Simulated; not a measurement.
Hf₂ZrSe₆ (R-3) at 2 levels of theory

One geometry, relaxed with PBE; plane waves with PAW potentials, scalar-relativistic. No spin polarisation. Gaps are the least over mesh and band path; pressure is positive in compression.

```cif
data_structure
_symmetry_space_group_name_H-M 'R-3:H'
_symmetry_Int_Tables_number 148
_cell_length_a 6.5498
_cell_length_b 6.5498
_cell_length_c 20.9920
_cell_angle_alpha 90.000
_cell_angle_beta 90.000
_cell_angle_gamma 120.000
_cell_volume 779.90
loop_
_atom_site_label
_atom_site_type_symbol
_atom_site_symmetry_multiplicity
_atom_site_Wyckoff_symbol
_atom_site_fract_x
_atom_site_fract_y
_atom_site_fract_z
_atom_site_occupancy
Zr1 Zr 3 b 0.33333 0.66667 0.16667 1
Hf1 Hf 6 c 0.66667 0.33333 0.16667 1
Se1 Se 18 f 0.33334 0.33110 0.09149 1
```

| level | cutoff (eV) | k mesh | gap (eV) | pressure (GPa) |
| --- | --- | --- | --- | --- |
| PBE | 420 | 6×6×6 | 0.50 | 0.0 |

**Question.** What comes out on the same cell with r2SCAN?

**Answer.**
| level | cutoff (eV) | k mesh | gap (eV) | pressure (GPa) |
| --- | --- | --- | --- | --- |
| r2SCAN | 500 | 6×6×6 | 0.82 | -0.9 |

Spin-orbit coupling matters for the bands of heavy elements and is left out. The cell holds layers, chains or molecules and no dispersion correction was added, so their binding is poorly described.

It was reached by relaxing an invented guess, and it needn't be the stable form of this composition.

Wall time of the runs with 9 atoms in the input, where recorded: PBE cell relaxation, 2.8 min; PBE single point, 8.1 min; r2SCAN single point, 13 min. They ran on one thread of Arm Neoverse V1. Launch command: `dft run input.yaml --threads 1 --pin off --max-ram 2560MiB --backend cpu --events-out ev --progress --plain --runs-dir out`. The times give a sense of scale, and aren't a controlled comparison. The hosts were shared, and the program was a development build.
